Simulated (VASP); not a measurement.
# W4C3 in VASP: relaxation of the atoms with PBE

Aim: the relaxation of the atoms of W4C3 with PBE.

Everything below comes from runs of VASP 6.6.1. Logs are shortened: lines on timing, memory, paths and dates and some standing lists are left out, and cuts for length are marked.

**1. The structure**

The cell holds a slab with vacuum, 7 atoms: a = 2.923 Å, b = 2.923 Å, c = 30.149 Å, α = 90.00°, β = 90.00°, γ = 120.00°.

The cell was built by a generator and needn't be a form met in nature.

**2. Relaxation of the atoms, PBE**

The input, INCAR:

```
ALGO = Normal
DIPOL = 0.5 0.5 0.500
EDIFF = 1E-6
EDIFFG = -0.02
ENCUT = 520
GGA = PE
IBRION = 2
IDIPOL = 3
ISIF = 2
ISMEAR = 1
LASPH = T
LCHARG = F
LDIPOL = T
LREAL = F
LWAVE = F
NELM = 120
NSW = 90
PREC = Accurate
SIGMA = 0.1
```

The input, KPOINTS:

```
k-points
0
Gamma
  13 13 1
```

The input, POSCAR:

```
W4C3
1.0
    1.4613884900      2.5311991400      0.0000000000
   -2.9227769700      0.0000000000      0.0000000000
    0.0000000000      0.0000000000     30.1490871400
W C
4 3
Selective dynamics
Direct
    0.0000000000      0.0000000000      0.3580938500  F F F
    0.0000000000      0.0000000000      0.4526979500  T T T
    0.0000000000      0.0000000000      0.5473020500  T T T
    0.0000000000      0.0000000000      0.6419061500  T T T
    0.6666670000      0.3333330000      0.4053959000  T T T
    0.6666670000      0.3333330000      0.5000000000  T T T
    0.6666670000      0.3333330000      0.5946041000  T T T
```

Potentials or basis: VASP PAW PBE potentials, release 64 (W_sv, C).

On the command line:

```sh
$ cat potpaw_PBE.64/W_sv/POTCAR potpaw_PBE.64/C/POTCAR > POTCAR
$ mpirun -np 1 vasp_std > vasp.out
```

OUTCAR:

```text
EDIFF = 1E-6
   EDIFFG = -0.02
   ENCUT = 520
   GGA = PE
   IBRION = 2
   ISIF = 2
   ISMEAR = 1
   LASPH = T
   LREAL = F
   NELM = 120
   NSW = 90
   PREC = Accurate

 ion  position               nearest neighbor table
   1  0.000  0.000  0.358-   5 2.21   5 2.21   5 2.21   2 2.85
   2  0.000  0.000  0.453-   5 2.21   6 2.21   5 2.21   6 2.21   5 2.21   6 2.21   1 2.85   3 2.85

   3  0.000  0.000  0.547-   6 2.21   7 2.21   6 2.21   7 2.21   6 2.21   7 2.21   2 2.85   4 2.85

   4  0.000  0.000  0.642-   7 2.21   7 2.21   7 2.21   3 2.85
   5  0.667  0.333  0.405-   1 2.21   2 2.21   1 2.21   2 2.21   1 2.21   2 2.21
   6  0.667  0.333  0.500-   2 2.21   3 2.21   2 2.21   3 2.21   2 2.21   3 2.21
   7  0.667  0.333  0.595-   3 2.21   4 2.21   3 2.21   4 2.21   3 2.21   4 2.21

  LATTYP: Found a hexagonal cell.
 ALAT       =     2.9227770023
 C/A-ratio  =    10.3152197778

  Lattice vectors:

 A1 = (   1.4613884900,   2.5311991400,   0.0000000000)
 A2 = (  -2.9227769700,   0.0000000000,   0.0000000000)
 A3 = (   0.0000000000,   0.0000000000,  30.1490871400)

Analysis of symmetry for initial positions (statically):
=====================================================================
 Subroutine PRICEL returns:
 Original cell was already a primitive cell.

 Routine SETGRP: Setting up the symmetry group for a
 hexagonal supercell.

 Subroutine GETGRP returns: Found 12 space group operations
 (whereof 12 operations were pure point group operations)
 out of a pool of 24 trial point group operations.

The static configuration has the point symmetry D_3h.

Analysis of symmetry for dynamics (positions and initial velocities):
=====================================================================
 Subroutine PRICEL returns:
 Original cell was already a primitive cell.

 Routine SETGRP: Setting up the symmetry group for a
 hexagonal supercell.

 Subroutine GETGRP returns: Found 12 space group operations
 (whereof 12 operations were pure point group operations)
 out of a pool of 24 trial point group operations.

The dynamic configuration has the point symmetry D_3h.

Analysis of constrained symmetry for selective dynamics:
=====================================================================
 Subroutine PRICEL returns:
 Original cell was already a primitive cell.

 Routine SETGRP: Setting up the symmetry group for a
 hexagonal supercell.

 Subroutine GETGRP returns: Found  6 space group operations
 (whereof  6 operations were pure point group operations)
 out of a pool of 24 trial point group operations.

The constrained configuration has the point symmetry C_3v.

 Subroutine INISYM returns: Found  6 space group operations
 (whereof  6 operations are pure point group operations),
 and found     1 'primitive' translations

----------------------------------------------------------------------------------------

                                     Primitive cell

  volume of cell :     223.0469

  direct lattice vectors                    reciprocal lattice vectors
     1.461388490  2.531199140  0.000000000     0.000000000  0.395069666  0.000000000
    -2.922776970  0.000000000  0.000000000    -0.342140372  0.197534834  0.000000000
     0.000000000  0.000000000 30.149087140     0.000000000  0.000000000  0.033168500

  length of vectors
     2.922777002  2.922776970 30.149087140     0.395069666  0.395069671  0.033168500

  position of ions in fractional coordinates (direct lattice)
     0.000000000  0.000000000  0.358093850
     0.000000000  0.000000000  0.452697950
     0.000000000  0.000000000  0.547302050
     0.000000000  0.000000000  0.641906150
     0.666667000  0.333333000  0.405395900
     0.666667000  0.333333000  0.500000000
     0.666667000  0.333333000  0.594604100

  ion indices of the primitive-cell ions
   primitive index   ion index
                 1           1
                 2           2
[... 37 lines left out ...]
  0.230769  0.000000  0.000000      6.000000
  0.307692  0.000000  0.000000      6.000000
  0.384615  0.000000  0.000000      6.000000
[... 13 lines left out ...]
  0.384615  0.230769  0.000000      6.000000
  0.307692  0.307692  0.000000      6.000000
   k-points           NKPTS =     21   k-points in BZ     NKDIM =     21   number of bands    NBANDS=     40
   number of dos      NEDOS =    301   number of ions     NIONS =      7
   total plane-waves  NPLWV = 129024
   dimension x,y,z NGX =    24 NGY =   24 NGZ =  224
   dimension x,y,z NGXF=    48 NGYF=   48 NGZF=  448
   ions per type =               4   3
   NGX,Y,Z   is equivalent  to a cutoff of  13.65, 13.65, 12.35 a.u.
   NGXF,Y,Z  is equivalent  to a cutoff of  27.30, 27.30, 24.70 a.u.
 SYSTEM =  unknown system
   PREC   = accura    normal or accurate (medium, high low for compatibility)
   ISTART =      0    job   : 0-new  1-cont  2-samecut
   ICHARG =      2    charge: 1-file 2-atom 10-const
   ISPIN  =      1    spin polarized calculation?
   LNONCOLLINEAR =      F non collinear calculations
   LSORBIT =      F    spin-orbit coupling
   LASPH  =      T    aspherical Exc in radial PAW
   ENCUT  =  520.0 eV  38.22 Ry    6.18 a.u.   5.43  5.43 56.06*2*pi/ulx,y,z
   NELM   =    120;   NELMIN=  2; NELMDL= -5     # of ELM steps
   EDIFF  = 0.1E-05   stopping-criterion for ELM
   LREAL  =      F    real-space projection
   EDIFFG = -.2E-01   stopping-criterion for IOM
   NSW    =     90    number of steps for IOM
   IBRION =      2    ionic relax: 0-MD 1-quasi-New 2-CG
   NFREE  =      1    steps in history (QN), initial steepest desc. (CG)
   ISIF   =      2    stress and relaxation
   ISYM   =      2    0-nonsym 1-usesym 2-fastsym
   POTIM  = 0.5000    time-step for ionic-motion
   TEBEG  =    0.0;   TEEND  =   0.0 temperature during run
   PSTRESS=    0.0 pullay stress
   NELECT =      68.0000    total number of electrons
   NUPDOWN=      -1.0000    fix difference up-down
   EMIN   =  10.00;   EMAX   =-10.00  energy-range for DOS
   EFERMI =   0.00;   METHOD = LEGACY
   ISMEAR =     1;   SIGMA  =   0.10  broadening in eV -4-tet -1-fermi 0-gaus
   EFERMI_NEDOS =   21; number of points for ismear=-14 and -15
   IALGO  =     38    algorithm
   IMIX   =      4    mixing-type and parameters
     AMIX     =   0.40;   BMIX     =  1.00
     AMIX_MAG =   1.60;   BMIX_MAG =  1.00
  volume/ion in A,a.u.               =      31.86       215.03
  Fermi-wavevector in a.u.,A,eV,Ry     =   1.101824  2.082146 16.517706  1.214017
  Thomas-Fermi vector in A             =   2.238258
   LORBIT       =      0    0 simple, 1 ext, 2 COOP (PROOUT), +10 PAW based schemes
   GGA     = PE    functional components
   LHFCALC =     F    Hartree Fock is set to
   AEXX    =    0.0000 exact exchange contribution
   IVDW    =     0    specifies the selected vdW correction
   LEPSILON=     F    determine dielectric tensor
   LRPA    =     F    only Hartree local field effects (RPA)
 conjugate gradient relaxation of ions
 non-spin polarized calculation
 Methfessel and Paxton  Order N= 1 SIGMA  =   0.10
  energy-cutoff  :      520.00
  volume of cell :      223.05
 maximum number of plane-waves:      6137
 NGX is ok and might be reduce to    24
   NGX = 11   NGY = 11   NGZ =113

--------------------------------------- Ionic step        1  -------------------------------------------

 number of electron      68.0000006 magnetization

 Free energy of the ion-electron system (eV)
  ---------------------------------------------------
  ext. energy  EPLUGINS =         0.00000000
  ---------------------------------------------------
  free energy    TOTEN  =       -77.15699095 eV

  energy without entropy =      -77.15833556  energy(sigma->0) =      -77.15743916

------------------------ aborting loop because EDIFF is reached ----------------------------------------

  FORCE on cell =-STRESS in cart. coord.  units (eV):
  Direction    XX          YY          ZZ          XY          YZ          ZX
  --------------------------------------------------------------------------------------
  -------------------------------------------------------------------------------------
  Total       -6.0419954     -6.0419955     -4.1547342     -0.0000000     -0.0000000      0.0000000
  in kB      -43.4005080    -43.4005092    -29.8440440     -0.0000001     -0.0000000      0.0000000
  external PRESSURE =     -38.8816871 kB  Pullay stress =       0.0000000 kB
[... 104 lines left out ...]
  FREE ENERGIE OF THE ION-ELECTRON SYSTEM (eV)
  ---------------------------------------------------
  free  energy   TOTEN  =       -77.2107421968 eV

  energy  without entropy=      -77.2120160029  energy(sigma->0) =      -77.21116680

[... ionic steps 4 to 11 ...]

--------------------------------------- Ionic step       12  -------------------------------------------

 number of electron      68.0000006 magnetization

------------------------ aborting loop because EDIFF is reached ----------------------------------------
[... 71 lines left out ...]
  FREE ENERGIE OF THE ION-ELECTRON SYSTEM (eV)
  ---------------------------------------------------
  free  energy   TOTEN  =       -77.2293869438 eV

  energy  without entropy=      -77.2303013899  energy(sigma->0) =      -77.22969176

 dipolmoment           0.000000      0.000000      0.000930 electrons x Angstroem

--------------------------------------- Ionic step       14  -------------------------------------------

 number of electron      68.0000005 magnetization

 dipolmoment           0.000000      0.000000     -0.000023 electrons x Angstroem

 Free energy of the ion-electron system (eV)
  ---------------------------------------------------
  ext. energy  EPLUGINS =         0.00000000
  ---------------------------------------------------
  free energy    TOTEN  =       -77.22947007 eV

  energy without entropy =      -77.23036690  energy(sigma->0) =      -77.22976901

 E-fermi :   0.8999     XC(G=0):  -5.5846

 val. band max:        0.8575316485   @ k =   0.1538   0.0000   0.0000
 cond. band min:       0.9643210093   @ k =   0.0769   0.0769   0.0000
 fundamental gap:      0.1067893608
 Fermi energy:         0.8998623075

 k-point     1 :       0.0000    0.0000    0.0000
  band No.  band energies     occupation
      1     -73.5127      2.00000
      2     -73.4940      2.00000
      3     -73.2856      2.00000
      4     -73.2818      2.00000
      5     -38.1604      2.00000
      6     -37.9304      2.00000
[... 892 lines left out ...]
     39       3.6076      0.00000
     40       4.4151      0.00000

------------------------ aborting loop because EDIFF is reached ----------------------------------------

 vacuum level on the upper side and lower side of the slab       (xc-potential included)        -0.131        -0.135

  FORCE on cell =-STRESS in cart. coord.  units (eV):
  Direction    XX          YY          ZZ          XY          YZ          ZX
  --------------------------------------------------------------------------------------
  -------------------------------------------------------------------------------------
  Total       -5.2202579     -5.2202581     -0.0806651     -0.0000000      0.0000000      0.0000000
  in kB      -37.4978515    -37.4978525     -0.5794289     -0.0000001      0.0000000      0.0000000
  external PRESSURE =     -25.1917110 kB  Pullay stress =       0.0000000 kB
[... 22 lines left out ...]
  FREE ENERGIE OF THE ION-ELECTRON SYSTEM (eV)
  ---------------------------------------------------
  free  energy   TOTEN  =       -77.2294700662 eV

  energy  without entropy=      -77.2303668968  energy(sigma->0) =      -77.22976901

 reached required accuracy - stopping structural energy minimisation

 vacuum level on the upper side and lower side of the slab         5.665         5.660
```

Wall time 16 min (1 thread of Intel Xeon 6975P-C (Granite Rapids), shared host); peak memory 0.45 GiB.

Results:

| Property | Result |
| --- | --- |
| Free energy | -77.2295 eV |
| Energy gained by relaxing | 10.4 meV/atom |
| Ionic steps | 14 |
| Band gap on the k mesh | none (metal or under the smearing width) |

Step by step:
```
step  energy change (eV)  largest force (eV/Å)  pressure (GPa)
   1              0.0000                1.1332           -3.89
   2             -0.0486                0.6350           -3.08
   3             -0.0538                0.7440           -3.30
   4             -0.0603                0.5115           -3.27
   5             -0.0603                0.5288           -3.27
   6             -0.0636                0.3478           -3.26
   7             -0.0641                0.2423           -3.25
   8             -0.0668                0.1955           -3.14
   9             -0.0684                0.1896           -2.97
  10             -0.0705                0.1025           -2.83
  11             -0.0711                0.1765           -2.57
  12             -0.0715                0.1033           -2.68
  13             -0.0724                0.0354           -2.56
  14             -0.0725                0.0184           -2.52
```

Final structure:
```yaml
crystal:
  lattice:
    - [1.46139, 2.53120, 0.00000]
    - [-2.92278, 0.00000, 0.00000]
    - [0.00000, 0.00000, 30.14909]
  atoms:
    - { symbol: W, position: [0.00000, 0.00000, 0.35809] }
    - { symbol: W, position: [0.00000, 0.00000, 0.45107] }
    - { symbol: W, position: [0.00000, 0.00000, 0.54575] }
    - { symbol: W, position: [0.00000, 0.00000, 0.63869] }
    - { symbol: C, position: [0.66667, 0.33333, 0.40320] }
    - { symbol: C, position: [0.66667, 0.33333, 0.49843] }
    - { symbol: C, position: [0.66667, 0.33333, 0.59364] }
```
